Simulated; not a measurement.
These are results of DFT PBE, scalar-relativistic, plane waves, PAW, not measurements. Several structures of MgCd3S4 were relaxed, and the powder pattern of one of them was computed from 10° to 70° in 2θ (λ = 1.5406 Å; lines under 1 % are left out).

Cu Kα1 powder pattern (kinematic, no thermal factors).
```csv
2θ (°),relative intensity
15.09,12
21.40,12
26.29,100
30.45,18
34.14,9
37.52,6
43.59,59
46.39,4
49.06,3
51.62,44
54.10,5
56.50,1
58.84,3
63.35,9
65.54,2
67.70,1
69.81,17
```

Problem. Which structure gives it?
A.

```
Mg Cd S
1.0
     3.84594   -5.43554    0.00000
     3.84594    5.43554    0.00000
     0.00000    0.00000    3.84580
Mg Cd S
1 3 4
Cartesian
  3.8459 0.0000 0.0000
  0.0000 0.0000 0.0000
  1.9230 2.7178 1.9229
  1.9230 -2.7178 1.9229
  3.8459 -2.6759 0.0000
  5.7039 0.0000 1.9229
  1.9880 0.0000 1.9229
  3.8459 2.6759 0.0000
```

B.

```
Mg Cd S
1.0
     3.84419    0.00000    0.00000
     0.00000    3.84419    0.00000
     0.00000    0.00000   10.89387
Mg Cd S
1 3 4
Direct
  0.00000 0.00000 0.50000
  0.00000 0.00000 0.00000
  0.50000 0.50000 0.25263
  0.50000 0.50000 0.74737
  0.00000 0.00000 0.25618
  0.50000 0.50000 0.50000
  0.00000 0.00000 0.74382
  0.50000 0.50000 0.00000
```

C.

```
Mg Cd S
1.0
     5.86740    0.00000    0.00000
     0.00000    5.86740    0.00000
     0.00000    0.00000    5.86740
Mg Cd S
1 3 4
Direct
  0.50000 0.50000 0.50000
  0.00000 0.00000 0.50000
  0.00000 0.50000 0.00000
  0.50000 0.00000 0.00000
  0.74347 0.74347 0.74347
  0.74347 0.25653 0.25653
  0.25653 0.74347 0.25653
  0.25653 0.25653 0.74347
```

D.

```
Mg Cd S
1.0
    -2.71814    2.71814    5.44820
     2.71814   -2.71814    5.44820
     2.71814    2.71814   -5.44820
Mg Cd S
1 3 4
Direct
  0.00000 0.00000 0.00000
  0.50000 0.50000 0.00000
  0.75000 0.25000 0.50000
  0.25000 0.75000 0.50000
  0.75826 0.75826 0.00000
  0.24174 0.24174 0.00000
  0.50000 0.00000 0.50000
  0.00000 0.50000 0.50000
```

Solution. C. Its strongest line, at 2θ = 26.29°, has d = λ/(2 sin θ) = 3.388 Å and is the (1 1 1) reflection of the conventional P-43m cell with a = 5.867 Å. The others have their strongest lines at 32.9° (A); 32.9° (B); 32.9° (D).

The cells needn't be stable.
